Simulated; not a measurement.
The calculation used DFT PBE, scalar-relativistic, plane waves, PAW. All cells share a 420 eV cutoff and Γ-centred k meshes spaced about 0.3 Å⁻¹ or finer (0.25 for metals, 2π included). No spin polarisation in the final relaxations.

All energies are static (0 K, no zero-point motion). All come from trial cells, and lower structures may exist.

Question: Which of these relaxed structures of Al3BSb2 is the lowest in energy?
1.

Space group Cmmm (No. 65). a = 4.280 Å, b = 18.450 Å, c = 3.285 Å, α = 90.00°, β = 90.00°, γ = 90.00°
```json
{"atom": "Al", "site": "4j", "symmetry": "m2m", "x": "0.5000", "y": "0.4256", "z": "0.5000"}
{"atom": "Al", "site": "2b", "symmetry": "mmm", "x": "0.5000", "y": "0.0000", "z": "0.0000"}
{"atom": "B", "site": "2a", "symmetry": "mmm", "x": "0.0000", "y": "0.0000", "z": "0.0000"}
{"atom": "Sb", "site": "4j", "symmetry": "m2m", "x": "0.0000", "y": "0.3338", "z": "0.5000"}
```

2.

Space group Imm2 (No. 44). a = 3.324 Å, b = 12.737 Å, c = 6.482 Å, α = 90.00°, β = 90.00°, γ = 90.00°
```
atom  site  symmetry       x       y       z
  Al    4d       m.. 0.0000  0.1367  0.1865
  Al    2b       mm2  0.5000  0.0000  0.8057
   B    2a       mm2  0.0000  0.0000  0.0142
  Sb    4d       m.. 0.0000  0.3349  0.0285
```

3.

Space group Cmc2_1 (No. 36). a = 12.181 Å, b = 6.545 Å, c = 7.056 Å, α = 90.00°, β = 90.00°, γ = 90.00°
```
atom  site  symmetry       x       y       z
  Al    8b         1  0.6373  0.7873  0.6006
  Al    4a       m.. 0.0000  0.8954  0.6910
   B    4a       m.. 0.0000  0.1363  0.4832
  Sb    8b         1  0.6564  0.8148  0.9824
```

4.

Space group I-4m2 (No. 119). a = 4.148 Å, b = 4.148 Å, c = 16.442 Å, α = 90.00°, β = 90.00°, γ = 90.00°
```
atom  site  symmetry       x       y       z
  Al    4f      2mm. 0.0000  0.5000  0.4605
  Al    2d      -4m2  0.5000  0.0000  0.2500
   B    2a      -4m2  0.0000  0.0000  0.0000
  Sb    4e      2mm. 0.5000  0.5000  0.1498
```

Answer: 1. It has space group Cmmm (No. 65); the next, 2, with space group Imm2 (No. 44), lies 85 meV/atom higher. Counting B or Sb atoms around Al (for each partner element, those within 1.25 times its shortest distance or 1.15 times the sum of covalent radii, where it is the nearest in units of that sum or under 1.3; a slash parts the counts of unlike sites), the lowest has Al 2/4 and the next has Al 4. Even the lowest lies +0.07 eV/atom against the elements.

No dispersion correction is applied, so the spacing and binding between layers, chains or molecules are poorly described (Cmmm), and this can change margins and order among such cells. Spin–orbit coupling, which can matter for Sb, is left out. With atoms moved at random, Cmmm (by 60 meV/atom) fell into a lower structure; Imm2 came back. Without a clear test, and held by symmetry: Cmc2_1 and I-4m2.

Some candidate types were left out of the draw beforehand, so a known form may be missing.

Run times: 8 of the runs behind this (inputs of 6 to 12 atoms; 1 unconverged or failed) lasted 20 s to 5.9 min of wall time each (median 40 s), on one thread of AMD EPYC 9R45 (Zen 5). Launch command: `dft run input.yaml --threads 1 --pin off --max-ram 2560MiB --backend cpu --events-out ev --progress --plain --runs-dir out`. The hosts were shared, so the times are rough. The program was a development build.
